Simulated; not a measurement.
# GeRh: from the start to rest

Wanted: the geometry at rest of GeRh (a known structure type filled with other elements, at an estimated volume), relaxing the atoms in a fixed cell, and its electronic structure there.

All numbers below are computed with an electronic-structure code (DFT, r2SCAN, no spin polarisation, plane waves, PAW).

## Step 1: Geometry

It takes space group Pm-3m (No. 221, cubic). The conventional cell has a = 3.014 Å, b = 3.014 Å, c = 3.014 Å, α = 90.00°, β = 90.00°, γ = 90.00°. Ge (site symmetry m-3m) has 8 Rh at 2.61 Å as nearest neighbours. Around Rh (site symmetry m-3m) lie 8 Ge at 2.61 Å.

Structure file:

```
Ge Rh
1.0
     3.01448    0.00000    0.00000
     0.00000    3.01448    0.00000
     0.00000    0.00000    3.01448
Ge Rh
1 1
Cartesian
  0.0000 0.0000 0.0000
  1.5072 1.5072 1.5072
```

The first density is read from a saved solution for the starting cell.

## Step 2: The walk to rest

The input, input.yaml:

```yaml
crystal:
  lattice:
    - [3.014475, 0.0, 0.0]
    - [0.0, 3.014475, 0.0]
    - [0.0, 0.0, 3.014475]
  atoms:
    - { symbol: Ge, position: [0.0, 0.0, 0.0] }
    - { symbol: Rh, position: [0.5, 0.5, 0.5] }
  symmetry: { tolerance: 0.0003 }
kpoints:
  mp_grid: { grid: [11, 11, 11], shift: [0, 0, 0] }
magnetization:
  spin_polarized: false
scf:
  occupations: { method: fermi_dirac }
  lower_state_search: "off"
hamiltonian:
  pseudopotentials: { kind: paw }
  xc: r2scan
basis:
  ecutwfc: 500
  fft_grid_basis: typed
relax:
  max_steps: 40
output:
  forces: true
  stress: true
  eigenvalues: true
  bader: true
  populations: true
  elf: true
  write_potential: true
  volumetric_format: npy
  dos:
    e_range: [-12, 8]
    de: 0.05
    projected: { site_lists: { Ge: [Ge], Rh: [Rh] } }
  write_density: true
checkpoint:
  read: saved_state
```

Launch:

```sh
dft run input.yaml --threads 2 --pin off --max-ram 2560MiB --backend cpu --events-out ev --progress --plain --runs-dir out
```

The log of the run (excerpt; [...] marks lines left out):

```text
Warning: output.stress: scf.convergence.dr2_threshold = 1e-7 eV (the SCF's general default) is looser than the 2e-10 eV advised for a printed stress (1e-10 eV for each atom of the cell: 2). What an SCF threshold leaves in a stress goes as its square root, and in the free energy as the [...]
Warning: RAYON_NUM_THREADS=2 ignored (pool sized by the plan → 2); use --threads N
[...]
Pseudopotentials: kind: paw
Pseudopotential: Ge, paw, valence charge 14, recommended cutoff 500 eV (meta_gga), Ge.paw
Pseudopotential: Rh, paw, valence charge 17, recommended cutoff 500 eV (meta_gga), Rh.paw
Functional definition: r2SCAN
[...]
Crystal: 2 atoms, lattice volume = 27.393 Å³
Basis set: ecut = 500 eV, 739 PW (Γ), exchange–correlation on 96×96×96 points (64 copies of the dense FFT grid, shifted against one another)
Bands: 20, of which v1, the nominal top of the filled ones, is band 16 counted from 1 (15 counted from 0)
Symmetry: 48 space group operations
Space group: Pm-3m (ITA 221), of the structure as read, at distance tolerance 9.0e-4 Å
k-points: 56 of 1331
[...]
SCF iter   1: F=-10718.681037 eV  HF=-10718.662264 eV  |F-HF|=1.88e-2  |Δ(HF+E_count)|=         —  Δρ=2.53e-3  dr2=4.96e-4  dr2_τ=9.99e-3  ethr=1.45e-6  ⟨swp⟩=3.1  Hψ=7780  notcnv=0
[...]
relax step   1: F+E_penalty+E_count = -10718.68190756 eV  Δ(F+E_penalty+E_count) = +0.000e0 eV  max|allowed force component| = 2.206e-29 eV/Å  Δτ_max = 0.0000 Å  (6 SCF iters, accepted)
[...]
SCF iter   2: F=-10718.681908 eV  HF=-10718.681908 eV  |F-HF|=5.64e-8  |Δ(HF+E_count)|=   3.28e-7  Δρ=1.79e-5  dr2=4.44e-8  dr2_τ=1.02e-8  ethr=1.74e-10  ⟨swp⟩=8.4  Hψ=7071  notcnv=0
[...]
SCF converged after 2 iterations
Free energy (F): -10718.681908 eV
[...]
E sigma→0 (E₀):  -10718.651514 eV
Entropy (-TS):   -0.060788 eV (-30.394 meV/atom)
Fermi energy:    19.713002 eV
[...]
--- Forces (eV/Å), atoms counted from 1 ---
  atom   1  Ge    -0.00000000     0.00000000     0.00000000
  atom   2  Rh     0.00000000     0.00000000     0.00000000
[...]
--- Stress (GPa, compression-positive) ---
        7.250647       0.000000       0.000000
        0.000000       7.250647       0.000000
        0.000000       0.000000       7.250647
  P = ⅓ Tr σ = 7.2506 GPa (72.506 kbar)
--- Band table (eV; the first three rows and the last of 56) ---
  k-point 0: bands = ["-61.2790", "-28.3753", "-28.3753", "-28.3753", "-6.2684", "-6.2684", "-6.1786", "-6.1786", "-6.1786", "5.6518", "14.8498", "14.8498", "17.9673", "17.9673", "17.9673", "22.2121", "22.2121", "22.2121", "29.1242", "30.5871"]
[...]
--- Relaxed structure (1 steps of the walk, 1 accepted, 0 SCFs on fresh bases) ---
  F+E_penalty+E_count = -10718.68190756 eV   max|allowed force component| = 2.206e-29 eV/Å
  atoms:
    - { symbol: Ge, position: [0.0, 0.0, 0.0] }
    - { symbol: Rh, position: [0.5, 0.5, 0.5] }
--- Löwdin populations: 2 sites ---
  site symbol       q [e]
     0     Ge     14.0209
     1     Rh     16.8710
  spilling = 0.003487 (of n_electrons = 31.000000)
--- Bader charges: 2 sites ---
  site symbol  charge [e]  shift [e]
     0     Ge      0.4114     0.0014
     1     Rh     -0.4114     0.0014
  estimated error of the sums over rays = 3.3e-4 e
```

Wall time 11 s (2 threads of Arm Neoverse V2, shared host); peak memory 0.41 GiB.

Symmetry fixes every atom, so the forces vanish and nothing can move.

## Step 3: States by energy

Counts of states in windows (eV from the Fermi level; tetrahedra), total and projected:

```
from    to  total  Ge s  Ge p  Rh d
-4.5  -4.0   0.45  0.00  0.08  0.35
-4.0  -3.5   0.94  0.01  0.08  0.83
-3.5  -3.0   1.33  0.02  0.13  1.15
-3.0  -2.5   1.24  0.03  0.12  1.05
-2.5  -2.0   1.42  0.01  0.08  1.28
-2.0  -1.5   0.77  0.03  0.06  0.66
-1.5  -1.0   0.22  0.03  0.03  0.16
-1.0  -0.5   0.11  0.01  0.01  0.09
-0.5   0.0   0.92  0.04  0.20  0.64
 0.0   0.5   0.64  0.07  0.18  0.35
 0.5   1.0   0.41  0.06  0.15  0.17
 1.0   1.5   0.38  0.07  0.14  0.14
 1.5   2.0   0.40  0.09  0.14  0.13
 2.0   2.5   0.36  0.09  0.14  0.10
 2.5   3.0   0.29  0.06  0.15  0.06
 3.0   3.5   0.24  0.04  0.14  0.05
```

## Step 4: How the electrons are shared

By element, from the tables in the log (a charge is positive for electrons lost): Löwdin charges also hold the electrons that the projection spills.

```
element  atoms  Bader charge (e)  Bader volume (Å³)  Löwdin charge (e)
     Ge      1             +0.41               12.4              -0.02
     Rh      1             -0.41               15.0              +0.13
```

The Löwdin projection spills 0.3 % of the electrons and depends on the orbitals chosen; where it disagrees with Bader's partition, neither is an observable.

## Step 5: Real-space fields

Maps in the plane spanned by b and c at height 0.500 along a (axes of the input's cell), one cell: b runs left to right (9 points from zero), c bottom to top (9 points), 90° apart. These are the smooth PAW fields, not the true ones near the nuclei.

Valence density. Ten steps from '0' (0.20 e/Å³) to '9' (12.70 e/Å³), finer at the low end (step k begins (100^(k/10) - 1)/99 of the way up):
```
000111100
001355310
013688631
015899851
015899851
013688631
001355310
000111100
000000000
```

ELF. Ten even steps from '0' (0.20) to '9' (0.77):
```
100000000
100133100
001688610
003899830
003899830
001688610
100133100
100000000
011000011
```

Atoms within 0.2 Å of the plane, in fractions of b and c: Rh at (0.50, 0.50).

At the density minimum on some short contacts:

```
contact  length (Å)  minimum at (fraction)  density (e/Å³)   ELF
Ge1–Rh2       2.611                   0.47           0.371  0.38
Ge1–Ge1       3.014                   0.50           0.204  0.25
Rh2–Rh2       3.014                   0.50           0.233  0.21
```

## Step 6: Summary of results

| quantity | value |
| --- | --- |
| moves | 0 |
| energy gained | 0.0 meV/atom |
| largest move | 0.00 Å |
| space group (0.01 Å), before / after | Pm-3m / Pm-3m |
| pressure left in the fixed cell | 7.3 GPa |
| character | metal |
| density of states, mean within 0.25 eV of the Fermi level | 2.2 per eV per cell |
| Bader charges | Ge +0.41, Rh -0.41 e |

**Reading.** In the fixed cell the atoms end where they began within the cell. The fixed cell still holds a mean pressure of 7.3 GPa, so it would expand if let free. With 48 symmetry operations imposed, the end may be a saddle point towards distortions that break them. The cell is metallic; within 0.25 eV of the Fermi level the density of states averages 2.2 per eV per cell, mostly Rh d (63 %) and Ge p (25 %). Ge loses most charge (+0.41 e on average) and Rh gains most (-0.41 e).

Keep in mind: the SCF threshold is loose for a stress.
